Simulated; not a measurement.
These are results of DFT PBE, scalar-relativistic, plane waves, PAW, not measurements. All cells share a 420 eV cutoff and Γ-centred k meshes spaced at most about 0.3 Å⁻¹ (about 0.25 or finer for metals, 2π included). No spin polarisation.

Each guess is relaxed in cell and atoms at zero pressure, on a coarse mesh first where it starts far from rest and then on a converged one. The steps can't lower the symmetry of the start, but it can rise. Energies are static (0 K, no zero-point motion).

Two unrelaxed guesses for Si₂Ge₂P:

A.

```cif
data_structure
_symmetry_space_group_name_H-M 'P6mm'
_symmetry_Int_Tables_number 183
_cell_length_a 4.1690
_cell_length_b 4.1690
_cell_length_c 5.6565
_cell_angle_alpha 90.000
_cell_angle_beta 90.000
_cell_angle_gamma 120.000
_cell_volume 85.14
loop_
_atom_site_label
_atom_site_type_symbol
_atom_site_symmetry_multiplicity
_atom_site_Wyckoff_symbol
_atom_site_fract_x
_atom_site_fract_y
_atom_site_fract_z
_atom_site_occupancy
Si1 Si 1 a 0.00000 0.00000 0.99026 1
Si2 Si 1 a 0.00000 0.00000 0.69769 1
Ge1 Ge 2 b 0.33333 0.66667 0.12069 1
P1 P 1 a 0.00000 0.00000 0.42125 1
```

B.

```cif
data_structure
_symmetry_space_group_name_H-M 'P4/mmm'
_symmetry_Int_Tables_number 123
_cell_length_a 3.9961
_cell_length_b 3.9961
_cell_length_c 5.5332
_cell_angle_alpha 90.000
_cell_angle_beta 90.000
_cell_angle_gamma 90.000
_cell_volume 88.36
loop_
_atom_site_label
_atom_site_type_symbol
_atom_site_symmetry_multiplicity
_atom_site_Wyckoff_symbol
_atom_site_fract_x
_atom_site_fract_y
_atom_site_fract_z
_atom_site_occupancy
Si1 Si 2 e 0.00000 0.50000 0.50000 1
Ge1 Ge 2 h 0.50000 0.50000 0.16279 1
P1 P 1 d 0.50000 0.50000 0.50000 1
```

Problem. Which guess leads to the lower structure, and by how much?

Solution. A ends lower, by 0.36 eV/atom. A: P6mm at 17.0 Å³/atom → P6mm at 25.8 Å³/atom; B: P4/mmm at 17.7 Å³/atom → P4/mmm at 30.1 Å³/atom. Counting Ge or Si atoms around P (for each partner element, those within 1.25 times its shortest distance or 1.15 times the sum of covalent radii, where it is the nearest in units of that sum or under 1.3), the end of A has P 1 and the end of B has P 6. The end of A holds Si–Si pairs (shortest 2.31 Å) and Ge–Ge nets (shortest 2.64 Å); the end of B holds Ge–Ge pairs (shortest 2.62 Å). End of A. Conventional cell: a = 4.571 Å, c = 7.137 Å. Si on its first site is surrounded by 1 Si at 2.31 Å, 1 P at 2.75 Å and 6 Ge at 2.86 Å; Ge is surrounded by 3 Ge at 2.64 Å, 3 Si at 2.86 Å and 3 P at 3.11 Å; P is surrounded by 1 Si at 2.08 Å, 1 Si at 2.75 Å and 6 Ge at 3.11 Å; 1 more site not described. End of B. Conventional cell: a = 4.508 Å, c = 7.414 Å. Around Si lie 2 P at 2.25 Å; Ge is surrounded by 1 P at 2.40 Å and 1 Ge at 2.62 Å; P has 4 Si at 2.25 Å and 2 Ge at 2.40 Å.

Ends held by symmetry can be saddle points. Neither end is the lowest form computed: that has space group R-3m (No. 166) and lies 0.58 eV/atom below the better end. Even the lowest of the cells shown lies +0.81 eV/atom against the elements. Some candidate types were left out of the draw beforehand, so a known form may be missing.
